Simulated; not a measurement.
# InGaAs2: the cell at several levels of theory, part 2 of 2

The system is InGaAs2, ordered on the zincblende lattice (I-42d) with 8 atoms a cell, a generated structure that needn't be the ground state.

Plane waves. The steps go on from the part before.

## (3) r2SCAN: cell and atoms

The cell of step 2 is the starting point.

The input, input.yaml:

```yaml
crystal:
  lattice:
    - [-2.9880826378, 2.9880826378, 5.9338513821]
    - [2.9880826378, -2.9880826378, 5.9338513821]
    - [2.9880826378, 2.9880826378, -5.9338513821]
  atoms:
    - { symbol: Ga, position: [0.0, 0.0, 0.0] }
    - { symbol: As, position: [0.375, 0.3502068995, 0.4752068995] }
    - { symbol: Ga, position: [0.75, 0.25, 0.5] }
    - { symbol: As, position: [0.1002068995, 0.625, -0.0247931005] }
    - { symbol: In, position: [0.5, 0.5, 0.0] }
    - { symbol: As, position: [0.875, 0.8997931005, 0.5247931005] }
    - { symbol: In, position: [0.25, 0.75, 0.5] }
    - { symbol: As, position: [0.6497931005, 0.125, 0.0247931005] }
kpoints:
  mp_grid: { grid: [6, 6, 6] }
hamiltonian:
  xc: r2scan
scf:
  occupations: { method: fermi_dirac, width: 0.02 }
relax:
  f_tol: 0.005
  cell: {}
```

On the command line:

```bash
$ dft run input.yaml --threads 2 --pin off --max-ram 20275MiB --backend cpu --events-out ev --progress --plain --runs-dir out
```

Standard output:

```text
Engine: dft, x86_64-unknown-linux-gnu
Pseudopotentials: kind: paw
Pseudopotential: Ga, paw, valence charge 13, recommended cutoff 500 eV (meta_gga), Ga.paw
Pseudopotential: As, paw, valence charge 15, recommended cutoff 500 eV (meta_gga), As.paw
Pseudopotential: In, paw, valence charge 13, recommended cutoff 500 eV (meta_gga), In.paw
Functional definition: r2SCAN
  parameter k0 = 0.174
  parameter k1 = 0.065
  parameter a1 = 4.9479
  exchange = r2scan_x(k0 = k0, k1 = k1, a1 = a1)
  correlation = r2scan_c
Crystal: 8 atoms, lattice volume = 211.925 Å³
Basis set: ecut = 500 eV, 5413 PW (Γ), exchange–correlation on 216×216×216 points (64 copies of the dense FFT grid, shifted against one another)
Bands: 68, of which v1, the nominal top of the filled ones, is band 56 counted from 1 (55 counted from 0)
Symmetry: 8 space group operations
Space group: I-42d (ITA 122), of the structure as read, at distance tolerance 6.0e-5 Å
k-points: 30 of 216 (time reversal used)
Non-local potential: Ga, projectors of the file, l = 0: 2, l = 1: 2, l = 2: 3, l = 3: 1
Non-local potential: As, projectors of the file, l = 0: 2, l = 1: 2, l = 2: 3, l = 3: 1
Non-local potential: In, projectors of the file, l = 0: 2, l = 1: 2, l = 2: 2, l = 3: 2
PAW form: soft (Blöchl's): semilocal exchange-correlation on the pseudo side does not see the compensation charge
PAW frozen core: Ga, regenerated for the run's functional (the file was generated under x = pbe(κ = 0.804, μ = 0.2195149727645171), c = pbe(β = 0.06672455060314922))
PAW frozen core: As, regenerated for the run's functional (the file was generated under x = pbe(κ = 0.804, μ = 0.2195149727645171), c = pbe(β = 0.06672455060314922))
PAW frozen core: In, regenerated for the run's functional (the file was generated under x = pbe(κ = 0.804, μ = 0.2195149727645171), c = pbe(β = 0.06672455060314922))
PAW one-centre angular grid: Ga, 590 points (default); XC on 160 Gauss nodes
PAW one-centre angular grid: As, 590 points (default); XC on 160 Gauss nodes
PAW one-centre angular grid: In, 590 points (default); XC on 289 of its mesh's 2783 points in the sphere
Initial density: superposition of atomic densities (neutral atoms: chi_scale 0, normalization atom), corrected by the library's trained network
Initial wavefunctions: pseudopotential atomic-orbital guess
Functional: x = r2scan, c = r2scan; τ floored in thin density (d = 2e-4 eV/Å³)
SCF iter   1: F=—  HF=-38265.712772 eV  |F-HF|=—  |Δ(HF+E_count)|=         —  Δρ=6.87e-3  dr2=4.50e-2  dr2_τ=2.07e-2  ethr=1.77e-3  ⟨swp⟩=6.3  Hψ=7902  notcnv=0  defer=2
preconditioner: auto → Resta (q_TF=auto, 2.453 Å⁻¹)  ε∞=3.1  [insulator: Δε(μ)=0.142 eV  Ē_g=14.830 eV  σ=0.020 eV  W_gap=0.94  n_scr=60 (ndim 8)  ℏωp=21.6 eV  f_vac=0.108  D(μ)=0.04/eV (n_scr^D=0)  ε∞_Penn≈3.1]
SCF iter   2: F=—  HF=-38265.735122 eV  |F-HF|=—  |Δ(HF+E_count)|=   2.23e-2  Δρ=2.25e-3  dr2=7.22e-3  dr2_τ=2.23e-4  ethr=4.02e-5  ⟨swp⟩=3.0  Hψ=4391  notcnv=0  defer=185
SCF iter   3: F=—  HF=-38265.734991 eV  |F-HF|=—  |Δ(HF+E_count)|=   1.31e-4  Δρ=1.47e-3  dr2=2.77e-3  dr2_τ=3.88e-5  ethr=6.45e-6  ⟨swp⟩=2.0  Hψ=3100  notcnv=0  defer=125
automatic band count: iteration 3 solves 66 bands in place of 68: the levels show a gap, and the empty bands left out lie too high to hold charge; the band table lists the bands solved (type scf.n_extra_bands for more)
SCF iter   4: F=—  HF=-38265.735295 eV  |F-HF|=—  |Δ(HF+E_count)|=   3.04e-4  Δρ=2.51e-4  dr2=1.81e-4  dr2_τ=2.96e-6  ethr=2.48e-6  ⟨swp⟩=2.1  Hψ=2782  notcnv=0  defer=125
SCF iter   5: F=—  HF=-38265.735339 eV  |F-HF|=—  |Δ(HF+E_count)|=   4.36e-5  Δρ=8.76e-5  dr2=2.28e-5  dr2_τ=3.35e-7  ethr=1.61e-7  ⟨swp⟩=2.0  Hψ=3535  notcnv=0  defer=125
SCF iter   6: F=—  HF=-38265.735335 eV  |F-HF|=—  |Δ(HF+E_count)|=   3.94e-6  Δρ=4.04e-5  dr2=4.73e-6  dr2_τ=6.45e-8  ethr=2.04e-8  ⟨swp⟩=2.0  Hψ=3535  notcnv=0  defer=125
SCF iter   7: F=—  HF=-38265.735337 eV  |F-HF|=—  |Δ(HF+E_count)|=   2.27e-6  Δρ=7.44e-6  dr2=1.31e-7  dr2_τ=1.96e-9  ethr=4.22e-9  ⟨swp⟩=2.1  Hψ=2725  notcnv=0  defer=125
SCF iter   8: F=-38265.735337 eV  HF=-38265.735337 eV  |F-HF|=2.39e-9  |Δ(HF+E_count)|=   1.13e-7  Δρ=1.90e-6  dr2=9.13e-9  dr2_τ=8.87e-11  ethr=8.93e-11  ⟨swp⟩=4.0  Hψ=6048  notcnv=0
SCF 1 converged in 8 iterations: F = -38265.735337 eV  dr2 = 9.13e-9
relax step   1: F+E_penalty+E_count = -38265.73533704 eV  Δ(F+E_penalty+E_count) = +0.000e0 eV  max|allowed force component| = 1.519e-2 eV/Å  Δτ_max = 0.0000 Å  P = -2.336 GPa  Ω = 211.925 Å³  (8 SCF iters, dr2 threshold 1.00e-7 eV, accepted)
Crystal: 8 atoms, lattice volume = 200.755 Å³
Basis set: ecut = 500 eV, 5029 PW (Γ), exchange–correlation on 216×216×216 points (64 copies of the dense FFT grid, shifted against one another)
Initial density: handed on by an earlier stage of this run
Initial wavefunctions: those handed on with the density
iter 1 solved again at ethr=7.61e-6 eV; its pass at ethr=3.10e-3 eV (dr2=8.52e-3 eV) is discarded
SCF iter   1: F=—  HF=-38265.643114 eV  |F-HF|=—  |Δ(HF+E_count)|=         —  Δρ=1.73e-3  dr2=8.29e-3  dr2_τ=4.42e-2  ethr=7.61e-6  ⟨swp⟩=2.9  Hψ=9168  notcnv=0
automatic band count: iteration 1 solves 65 bands in place of 68: the levels show a gap, and the empty bands left out lie too high to hold charge; the band table lists the bands solved (type scf.n_extra_bands for more)
preconditioner: auto → Resta (q_TF=auto, 2.475 Å⁻¹)  ε∞=3.4  [insulator: Δε(μ)=0.451 eV  Ē_g=14.408 eV  σ=0.020 eV  W_gap=1.00  n_scr=60 (ndim 8)  ℏωp=22.2 eV  f_vac=0.075  D(μ)=0.00/eV (n_scr^D=0)  ε∞_Penn≈3.4]
SCF iter   2: F=—  HF=-38265.780709 eV  |F-HF|=—  |Δ(HF+E_count)|=   1.38e-1  Δρ=1.54e-3  dr2=6.73e-3  dr2_τ=3.85e-5  ethr=7.40e-6  ⟨swp⟩=3.4  Hψ=3734  notcnv=0
SCF iter   3: F=—  HF=-38265.780264 eV  |F-HF|=—  |Δ(HF+E_count)|=   4.45e-4  Δρ=7.21e-4  dr2=1.38e-3  dr2_τ=1.16e-5  ethr=6.01e-6  ⟨swp⟩=2.0  Hψ=2502  notcnv=0
SCF iter   4: F=—  HF=-38265.780476 eV  |F-HF|=—  |Δ(HF+E_count)|=   2.11e-4  Δρ=2.94e-4  dr2=9.81e-5  dr2_τ=1.84e-6  ethr=1.23e-6  ⟨swp⟩=2.0  Hψ=3718  notcnv=0
SCF iter   5: F=—  HF=-38265.780383 eV  |F-HF|=—  |Δ(HF+E_count)|=   9.24e-5  Δρ=1.64e-4  dr2=6.36e-5  dr2_τ=5.52e-7  ethr=8.76e-8  ⟨swp⟩=2.0  Hψ=3630  notcnv=0
SCF iter   6: F=—  HF=-38265.780378 eV  |F-HF|=—  |Δ(HF+E_count)|=   5.57e-6  Δρ=5.98e-5  dr2=9.87e-6  dr2_τ=6.26e-8  ethr=5.68e-8  ⟨swp⟩=2.0  Hψ=2947  notcnv=0
SCF iter   7: F=—  HF=-38265.780377 eV  |F-HF|=—  |Δ(HF+E_count)|=   1.06e-6  Δρ=2.89e-5  dr2=2.41e-6  dr2_τ=1.22e-8  ethr=8.81e-9  ⟨swp⟩=2.0  Hψ=3030  notcnv=0
SCF iter   8: F=-38265.780376 eV  HF=-38265.780377 eV  |F-HF|=1.29e-7  |Δ(HF+E_count)|=   1.08e-7  Δρ=1.30e-5  dr2=4.46e-7  dr2_τ=2.80e-9  ethr=7.14e-10  ⟨swp⟩=4.0  Hψ=5980  notcnv=0
SCF 2 converged in 8 iterations: F = -38265.780376 eV  dr2 = 4.46e-7
relax step   2: F+E_penalty+E_count = -38265.78037648 eV  Δ(F+E_penalty+E_count) = -4.504e-2 eV  max|allowed force component| = 2.371e-1 eV/Å  Δτ_max = 0.0182 Å  P = +1.021 GPa  Ω = 200.755 Å³  energy of the carried Pulay correction = +1.764e-3 eV  (8 SCF iters, dr2 threshold 8.00e-7 eV, accepted)
Crystal: 8 atoms, lattice volume = 203.845 Å³
Basis set: ecut = 500 eV, 5149 PW (Γ), exchange–correlation on 216×216×216 points (64 copies of the dense FFT grid, shifted against one another)
iter 1 solved again at ethr=1.81e-6 eV; its pass at ethr=3.10e-3 eV (dr2=2.03e-3 eV) is discarded
SCF iter   1: F=—  HF=-38265.782642 eV  |F-HF|=—  |Δ(HF+E_count)|=         —  Δρ=1.13e-3  dr2=1.99e-3  dr2_τ=7.79e-3  ethr=1.81e-6  ⟨swp⟩=2.3  Hψ=9155  notcnv=0
automatic band count: iteration 1 solves 65 bands in place of 68: the levels show a gap, and the empty bands left out lie too high to hold charge; the band table lists the bands solved (type scf.n_extra_bands for more)
preconditioner: auto → Resta (q_TF=auto, 2.469 Å⁻¹)  ε∞=3.4  [insulator: Δε(μ)=0.470 eV  Ē_g=14.318 eV  σ=0.020 eV  W_gap=1.00  n_scr=60 (ndim 8)  ℏωp=22.1 eV  f_vac=0.095  D(μ)=0.00/eV (n_scr^D=0)  ε∞_Penn≈3.4]
SCF iter   2: F=—  HF=-38265.799246 eV  |F-HF|=—  |Δ(HF+E_count)|=   1.66e-2  Δρ=7.47e-4  dr2=9.98e-4  dr2_τ=1.08e-5  ethr=1.78e-6  ⟨swp⟩=3.0  Hψ=3110  notcnv=0
SCF iter   3: F=—  HF=-38265.799295 eV  |F-HF|=—  |Δ(HF+E_count)|=   4.92e-5  Δρ=2.85e-4  dr2=1.47e-4  dr2_τ=2.21e-6  ethr=8.91e-7  ⟨swp⟩=2.0  Hψ=2400  notcnv=0
SCF iter   4: F=—  HF=-38265.799340 eV  |F-HF|=—  |Δ(HF+E_count)|=   4.43e-5  Δρ=8.54e-5  dr2=1.01e-5  dr2_τ=1.78e-7  ethr=1.31e-7  ⟨swp⟩=2.0  Hψ=3630  notcnv=0
SCF iter   5: F=—  HF=-38265.799334 eV  |F-HF|=—  |Δ(HF+E_count)|=   5.40e-6  Δρ=5.06e-5  dr2=6.67e-6  dr2_τ=6.75e-8  ethr=9.02e-9  ⟨swp⟩=2.0  Hψ=3630  notcnv=0
SCF iter   6: F=—  HF=-38265.799334 eV  |F-HF|=—  |Δ(HF+E_count)|=   1.91e-7  Δρ=1.89e-5  dr2=9.05e-7  dr2_τ=6.74e-9  ethr=5.95e-9  ⟨swp⟩=2.0  Hψ=3030  notcnv=0
SCF iter   7: F=-38265.799334 eV  HF=-38265.799334 eV  |F-HF|=5.65e-8  |Δ(HF+E_count)|=   1.21e-7  Δρ=9.41e-6  dr2=2.41e-7  dr2_τ=1.52e-9  ethr=7.14e-10  ⟨swp⟩=4.0  Hψ=5935  notcnv=0
SCF 3 converged in 7 iterations: F = -38265.799334 eV  dr2 = 2.41e-7
relax step   3: F+E_penalty+E_count = -38265.79933386 eV  Δ(F+E_penalty+E_count) = -1.896e-2 eV  max|allowed force component| = 1.207e-2 eV/Å  Δτ_max = 0.0239 Å  P = -0.064 GPa  Ω = 203.845 Å³  energy of the carried Pulay correction = +1.266e-3 eV  (7 SCF iters, dr2 threshold 8.00e-7 eV, accepted)
Crystal: 8 atoms, lattice volume = 203.657 Å³
Basis set: ecut = 500 eV, 5117 PW (Γ), exchange–correlation on 216×216×216 points (64 copies of the dense FFT grid, shifted against one another)
iter 1 solved again at ethr=5.91e-9 eV; its pass at ethr=3.10e-3 eV (dr2=6.62e-6 eV) is discarded
SCF iter   1: F=—  HF=-38265.799373 eV  |F-HF|=—  |Δ(HF+E_count)|=         —  Δρ=6.09e-5  dr2=5.56e-6  dr2_τ=2.63e-5  ethr=5.91e-9  ⟨swp⟩=3.0  Hψ=9020  notcnv=0
automatic band count: iteration 1 solves 65 bands in place of 68: the levels show a gap, and the empty bands left out lie too high to hold charge; the band table lists the bands solved (type scf.n_extra_bands for more)
preconditioner: auto → Resta (q_TF=auto, 2.470 Å⁻¹)  ε∞=3.4  [insulator: Δε(μ)=0.449 eV  Ē_g=14.327 eV  σ=0.020 eV  W_gap=1.00  n_scr=60 (ndim 8)  ℏωp=22.1 eV  f_vac=0.091  D(μ)=0.00/eV (n_scr^D=0)  ε∞_Penn≈3.4]
SCF iter   2: F=—  HF=-38265.799438 eV  |F-HF|=—  |Δ(HF+E_count)|=   6.54e-5  Δρ=4.58e-5  dr2=4.10e-6  dr2_τ=2.91e-8  ethr=4.96e-9  ⟨swp⟩=2.2  Hψ=3008  notcnv=0
SCF iter   3: F=—  HF=-38265.799439 eV  |F-HF|=—  |Δ(HF+E_count)|=   2.93e-7  Δρ=1.95e-5  dr2=7.17e-7  dr2_τ=8.39e-9  ethr=3.66e-9  ⟨swp⟩=2.0  Hψ=2365  notcnv=0
SCF iter   4: F=—  HF=-38265.799439 eV  |F-HF|=—  |Δ(HF+E_count)|=   2.74e-7  Δρ=6.35e-6  dr2=8.22e-8  dr2_τ=1.13e-9  ethr=6.40e-10  ⟨swp⟩=2.0  Hψ=3629  notcnv=0
SCF iter   5: F=—  HF=-38265.799439 eV  |F-HF|=—  |Δ(HF+E_count)|=   2.55e-8  Δρ=2.81e-6  dr2=1.90e-8  dr2_τ=2.15e-10  ethr=7.34e-11  ⟨swp⟩=2.0  Hψ=3630  notcnv=0
SCF iter   6: F=-38265.799439 eV  HF=-38265.799439 eV  |F-HF|=3.97e-9  |Δ(HF+E_count)|=   3.25e-9  Δρ=1.75e-6  dr2=8.37e-9  dr2_τ=4.14e-11  ethr=1.55e-11  ⟨swp⟩=4.0  Hψ=5739  notcnv=0
SCF 4 converged in 6 iterations: F = -38265.799439 eV  dr2 = 8.37e-9
relax step   4: F+E_penalty+E_count = -38265.79943902 eV  Δ(F+E_penalty+E_count) = -1.052e-4 eV  max|allowed force component| = 4.274e-4 eV/Å  Δτ_max = 0.0012 Å  P = -0.003 GPa  Ω = 203.657 Å³  energy of the carried Pulay correction = +1.296e-3 eV  (6 SCF iters, dr2 threshold 1.74e-8 eV, accepted)
Initial wavefunctions: pseudopotential atomic-orbital guess (no wavefunctions were taken with the density)
iter 1 solved again at ethr=1.23e-7 eV; its pass at ethr=3.10e-3 eV (dr2=1.38e-4 eV) is discarded
SCF iter   1: F=—  HF=-38265.798320 eV  |F-HF|=—  |Δ(HF+E_count)|=         —  Δρ=3.61e-5  dr2=7.83e-7  dr2_τ=8.62e-7  ethr=1.23e-7  ⟨swp⟩=2.9  Hψ=12760  notcnv=0
preconditioner: auto → Resta (q_TF=auto, 2.470 Å⁻¹)  ε∞=3.2  [insulator: Δε(μ)=0.450 eV  Ē_g=14.903 eV  σ=0.020 eV  W_gap=1.00  n_scr=60 (ndim 8)  ℏωp=22.1 eV  f_vac=0.091  D(μ)=0.00/eV (n_scr^D=0)  ε∞_Penn≈3.2]
SCF iter   2: F=—  HF=-38265.798284 eV  |F-HF|=—  |Δ(HF+E_count)|=   3.63e-5  Δρ=2.41e-5  dr2=4.84e-7  dr2_τ=2.35e-8  ethr=6.99e-10  ⟨swp⟩=2.1  Hψ=3535  notcnv=0
SCF iter   3: F=—  HF=-38265.798284 eV  |F-HF|=—  |Δ(HF+E_count)|=   2.15e-7  Δρ=3.50e-6  dr2=1.55e-8  dr2_τ=1.88e-9  ethr=4.32e-10  ⟨swp⟩=2.0  Hψ=3120  notcnv=0
SCF iter   4: F=—  HF=-38265.798284 eV  |F-HF|=—  |Δ(HF+E_count)|=   3.33e-8  Δρ=1.44e-6  dr2=2.54e-9  dr2_τ=4.33e-11  ethr=1.38e-11  ⟨swp⟩=2.0  Hψ=3120  notcnv=0
SCF iter   5: F=—  HF=-38265.798284 eV  |F-HF|=—  |Δ(HF+E_count)|=  3.20e-10  Δρ=2.97e-7  dr2=1.01e-10  dr2_τ=4.75e-12  ethr=2.27e-12  ⟨swp⟩=2.0  Hψ=3093  notcnv=0
SCF iter   6: F=-38265.798284 eV  HF=-38265.798284 eV  |F-HF|=2.18e-11  |Δ(HF+E_count)|=  3.71e-10  Δρ=1.08e-7  dr2=6.71e-12  dr2_τ=5.92e-13  ethr=1.00e-12  ⟨swp⟩=4.0  Hψ=6617  notcnv=0
SCF 5 converged in 6 iterations: F = -38265.798284 eV  dr2 = 6.71e-12
relax step   5: F+E_penalty+E_count = -38265.79828372 eV  Δ(F+E_penalty+E_count) = +1.155e-3 eV  max|allowed force component| = 4.315e-4 eV/Å  Δτ_max = 0.0000 Å  P = -0.008 GPa  Ω = 203.657 Å³  stress off target by 9.68e-3 GPa  SCF on the basis re-selected at this cell (its energy is not comparable with the rows above)  (6 SCF iters)
basis re-selected at this cell: Δ(F+E_penalty+E_count) = +1.155e-3 eV, ΔP = -0.005 GPa vs the last step (what re-selecting the basis moved, of the pressure what is left beyond the Pulay correction that the steps carried, after the strain that the cell walked since its last selection, with what the two solves' SCF thresholds leave and, on support functions, any second-order correction that the steps lacked; it is no measure of the basis error at this ecutwfc). This SCF's stress stands 9.68e-3 GPa from its target on what of the cell is left free (relax.cell.stress_tol is 5.00e-2 GPa) and its largest allowed force component is 4.32e-4 eV/Å (relax.f_tol is 5.00e-3 eV/Å): within both
SCF converged after 6 iterations
Free energy (F): -38265.798284 eV
Harris-Foulkes:  -38265.798284 eV  (|F-HF|=2.18e-11)
Internal energy: -38265.798284 eV  (E = F + TS)
E sigma→0 (E₀):  -38265.798284 eV
Entropy (-TS):   -0.000000 eV (-0.000 meV/atom)
Fermi energy:    7.803062 eV
--- Per-component energies (eV) ---
  E_band       = -1341.817557
  E_kinetic    = 1128.688662
  E_local      = -14565.550924  (includes V_loc(G=0)·N_el)
  E_nonlocal   = -1089.725815
  E_hartree    = 7207.457103
  E_xc         = -822.410909
  E_vxc        = -668.409524  (∫ρ·V_xc dr)
  E_paw        = -19770.400149  (= ΣΔE_a)
  E_vpaw       = -600.264991  (= ΣTr[D̂ρ^β])
  E_aug_tail   = -0.000089  (compensation charges beyond the density's cutoff)
  E_vtau       = 38.530899  (kinetic-family band-sum trace: ∫τ·v_τ [+ j·A + Jᵃ·Aᵃ] dr)
  E_ewald      = -10348.651483
  E_core_change = -5.204679  (= ΣΔE_core)
  E_smearing   = -0.000000  (= −TS)
  E_closure    = 0.000000  (closes the sum)
  Σ components = -38265.798284   (vs F -38265.798284, Δ=0.00e0)
--- Forces (eV/Å), atoms counted from 1 ---
  atom   1  Ga     0.00000000    -0.00000000     0.00000000
  atom   2  As     0.00043155    -0.00000000     0.00000000
  atom   3  Ga     0.00000000     0.00000000     0.00000000
  atom   4  As    -0.00000000     0.00043155     0.00000000
  atom   5  In     0.00000000     0.00000000    -0.00000000
  atom   6  As    -0.00043155    -0.00000000     0.00000000
  atom   7  In     0.00000000    -0.00000000    -0.00000000
  atom   8  As    -0.00000000    -0.00043155     0.00000000
  max |Σ_I F_I| component: 3.17e-17 eV/Å
--- Stress (GPa, compression-positive) ---
       -0.009676       0.000000       0.000000
       -0.000000      -0.009676      -0.000000
        0.000000      -0.000000      -0.005519
  P = ⅓ Tr σ = -0.0083 GPa (-0.083 kbar)
--- Relaxed structure (4 steps of the walk, 4 accepted, 1 SCFs on fresh bases) ---
  F+E_penalty+E_count = -38265.79828372 eV   max|allowed force component| = 4.315e-4 eV/Å   (the final SCF, on the basis selected at the relaxed cell)
  cell:  # Å, volume = 203.6571 Å³
    - [-2.949714045063915, 2.949714045063915, 5.851668972545279]
    - [2.949714045063915, -2.949714045063915, 5.851668972545279]
    - [2.949714045063915, 2.949714045063915, -5.851668972545279]
  atoms:
    - { symbol: Ga, position: [-7.256841954570359e-20, -1.1753689656257853e-34, -7.25684195457035e-20] }
    - { symbol: As, position: [0.37499999999999994, 0.3494473848542967, 0.4744473848542967] }
    - { symbol: Ga, position: [0.75, 0.24999999999999997, 0.5] }
    - { symbol: As, position: [0.09944738485429672, 0.625, -0.025552615145703228] }
    - { symbol: In, position: [0.49999999999999994, 0.49999999999999994, -7.256841954570329e-20] }
    - { symbol: As, position: [0.875, 0.9005526151457033, 0.5255526151457033] }
    - { symbol: In, position: [0.24999999999999997, 0.75, 0.5] }
    - { symbol: As, position: [0.6505526151457032, 0.12499999999999989, 0.025552615145703172] }
```

Wall time 1.9 min (2 threads of AMD EPYC 7R13 (Zen 3), shared host); peak memory 1.5 GiB.

The path of the relaxation:

```tsv
step	energy change (meV/atom)	largest force (eV/Å)	pressure (GPa)	volume (Å³/atom)
1	0.0	0.0152	-2.34	26.491
2	-5.6	0.2371	1.02	25.094
3	-8.0	0.0121	-0.06	25.481
4	-8.0	0.0004	0.00	25.457
5	-7.9	0.0004	-0.01	25.457
```

Step 5 solves the same cell on a plane-wave basis chosen anew, so the energy can jump there without a move.

The table lists every geometry solved, with passes on a fresh basis, whose energies don't compare exactly with the rows above.

|  | before | after | change |
| --- | --- | --- | --- |
| a (Å) | 5.976 | 5.899 | -1.28 % |
| c (Å) | 11.868 | 11.703 | -1.38 % |
| volume (Å³/atom) | 26.491 | 25.457 | -3.90 % |
| shortest distance (Å) | 2.499 | 2.463 | -1.42 % |
| space group | I-42d | I-42d | same |

## (4) The cells side by side

This closing draws on all 2 parts.

```
 level  a (Å)   c (Å)  volume (Å³/atom)  space group  SCF geometries
   PBE  5.976  11.868            26.491        I-42d               6
r2SCAN  5.899  11.703            25.457        I-42d               5
```

**Reading.** The first relaxation changed the volume by +13.4 % from the start. r2SCAN gives the smallest cell and PBE the largest; they differ by 4.1 % in volume, a mean of 1.3 % in length.
